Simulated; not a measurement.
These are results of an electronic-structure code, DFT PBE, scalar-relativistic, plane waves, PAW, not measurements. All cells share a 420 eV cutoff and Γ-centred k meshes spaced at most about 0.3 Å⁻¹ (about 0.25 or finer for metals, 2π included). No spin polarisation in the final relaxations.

Temperature and zero-point effects are left out.

Two forms of La₂S₃ were relaxed alike.

A. Space group P6/mmm (No. 191), hexagonal, a = 7.153 Å, c = 5.165 Å. La is surrounded by 2 S at 2.58 Å; around S on a site of symmetry -6m2 lie 2 La at 2.58 Å and 6 S at 4.13 Å; S on a site of symmetry 6/mmm has 6 S at 4.13 Å (long contacts).

B. Space group Fmmm (No. 69), orthorhombic, a = 7.441 Å, b = 8.614 Å, c = 16.902 Å. Around La lie 3 S at 2.66 Å; S on a site of symmetry mmm has 2 La at 2.66 Å; S on a site of symmetry 2/m is surrounded by 2 La at 2.66 Å.

Problem. Which is lower in energy, and by how much?

Solution. B is lower, by 1.29 eV/atom. A has space group P6/mmm (No. 191), 45.8 Å³/atom and no gap on its mesh; B has space group Fmmm (No. 69), 54.2 Å³/atom and a gap of 1.48 eV. Counting S atoms around La (those within 1.25 times the shortest such distance or 1.15 times the sum of covalent radii), A has La 2 and B has La 3. The lower one is the more open, so pressure narrows the difference. Both come from invented guesses. A third cell relaxed alike, in P-3m1, lies 0.81 eV/atom below the lower of the two. The part of the Crystallography Open Database at hand lists La2S3 in space group No. 62, which no cell shown has.

Kohn–Sham gaps at this level usually fall short of measured ones. Cells relaxed within their symmetry can be saddle points.

Cost: 3 of the runs behind this (PBE cell relaxation; inputs of 5 atoms) took 22 to 56 s of wall time each, on one thread of Arm Neoverse V2. Launch command: `dft run input.yaml --threads 1 --pin off --max-ram 2560MiB --backend cpu --events-out ev --progress --plain --runs-dir out`. The hosts were shared, and the program was a development build.
